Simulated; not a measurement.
This Ga₂AsP structure is the end of a relaxation. The cell was found from a structure generator's guess, not taken from experiment.

Level of theory: DFT PBE, scalar-relativistic, plane waves, PAW. Cutoff 420 eV, Γ-centred mesh, Gaussian smearing, no spin polarisation.

```
Ga P As
1.0
     3.97599    0.00000    0.00000
     0.00000    3.97599    0.00000
     0.00000    0.00000    5.62547
Ga P As
2 1 1
Direct
  0.50000 0.00000 0.75905
  0.00000 0.50000 0.24095
  0.50000 0.50000 0.00000
  0.00000 0.00000 0.50000
```

The zero of energy is the elements' standard structures at the same level; no fitted shifts are applied. The references include black phosphorus.

(1) Find its symmetry and describe it.

(2) How far does it lie from the elements in energy?

(3) Is it a metal?

Results:

(1) P-4m2 (No. 115), with P and As ordered on zinc blende sites. Conventional cell: a = 3.976 Å, c = 5.625 Å. Around Ga lie 2 P at 2.41 Å and 2 As at 2.46 Å; P has 4 Ga at 2.41 Å; As is surrounded by 4 Ga at 2.46 Å.

(2) −0.383 eV/atom. It lies below the elements, which doesn't yet make it stable against other compounds or structures.

(3) No, the gap on the 8×8×6 mesh is 0.81 eV.

The last run used an 8×8×6 mesh (in the run's order of axes) for its 4-atom cell and Gaussian smearing of 0.02 eV. Kohn–Sham gaps at this level usually fall short of measured ones. The reference forms of As and P are held partly by dispersion forces, which this level lacks. A structure relaxed within its symmetry needn't be a true minimum.

Wall-clock times with 4 atoms in the input, where recorded: PBE single point, 4.5 s; PBE cell relaxation (2 runs), 24 to 62 s each. They ran on one thread of AMD EPYC 7R43 (Zen 3). Launch command: `dft run input.yaml --threads 1 --pin off --max-ram 2560MiB --backend cpu --events-out ev --progress --plain --runs-dir out`. Each time covers all that its run computed. The hosts were shared, so the times are rough. The program was a development build.
